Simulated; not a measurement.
Calculated core-electron binding energies for CaSiO3

Cell: a structure deposited in the COD, its atoms then relaxed with PBE in this cell; a hole's nearest image is 6.7 Å away.

Space group P-1 (No. 2); a = 6.6501, b = 6.6970, c = 9.2986 Å, α = 69.58°, β = 83.46°, γ = 76.23°.

```
site  Wyckoff  site symmetry       x       y       z
 Ca1       2i              1  0.7372  0.7565  0.0003
 Ca3       2i              1  0.5743  0.9205  0.3356
 Ca5       2i              1  0.9117  0.2679  0.3519
 Si7       2i              1  0.4570  0.4763  0.3017
 Si9       2i              1  0.2287  0.7256  0.0156
Si11       2i              1  0.1065  0.8366  0.2948
 O13       2i              1  0.5452  0.2276  0.4046
 O15       2i              1  0.6402  0.6114  0.2637
 O17       2i              1  0.3623  0.4918  0.1375
 O19       2i              1  0.1125  0.6565  0.9044
 O21       2i              1  0.3725  0.9007  0.9399
 O23       2i              1  0.0432  0.8081  0.1358
 O25       2i              1  0.9113  0.8811  0.4080
 O27       2i              1  0.2332  0.0280  0.2573
 O29       2i              1  0.2529  0.5937  0.3889
```

One atom of each set is listed.

Method: Kohn–Sham DFT, PBE, plane waves and PAW, scalar-relativistic, 420 eV cutoff, Γ-centred 3×3×3 k-points, fixed occupations.

Each value is a total-energy difference between the cell with one core hole and the ground state (ΔSCF), counted from the top of the valence band. The cell with the hole is spin-polarised, as the shell with the hole is left with one unpaired spin. The periodic images are corrected with the calculated ε∞ = 2.95, 2.98, 2.98.

**Question.** What binding energies does the calculation give for Ca 2p, Si 2p?

**Answer.** 

```csv
line,atom,first shell,E_B (eV),shift from the lowest of its kind (eV),j = l + ½ / j = l − ½ (eV)
Ca 2p,1,8 O at 2.34–2.66 Å,343.8,0.29,342.6 / 346.2
Ca 2p,3,6 O at 2.32–2.44 Å,343.5,0.00,342.3 / 345.9
Ca 2p,5,7 O at 2.27–2.89 Å,344.3,0.78,343.1 / 346.7
Si 2p,7,4 O at 1.61–1.68 Å,99.6,0.12,99.4 / 100.1
Si 2p,9,4 O at 1.60–1.69 Å,99.5,0.00,99.3 / 99.9
Si 2p,11,4 O at 1.61–1.68 Å,99.6,0.10,99.4 / 100.0
```

For p, d and f shells E_B is the weighted mean of the two lines, whose splitting comes from the free atom's Dirac orbitals.

Shifts between sites are good to a few tenths of an eV; absolute PBE values can be off by an eV or more. Multiplets, satellites and widths aren't calculated.

The run took 5.1 min of wall time (20 min of CPU time) and 1.9 GiB at its peak, on 4 threads of Intel Xeon Platinum 8375C CPU @ 2.90GHz (Ice Lake) (x86_64; 48 cores open to the job, memory cap 8.0 GiB, no GPU), a shared host with a load of 0.4 a core.
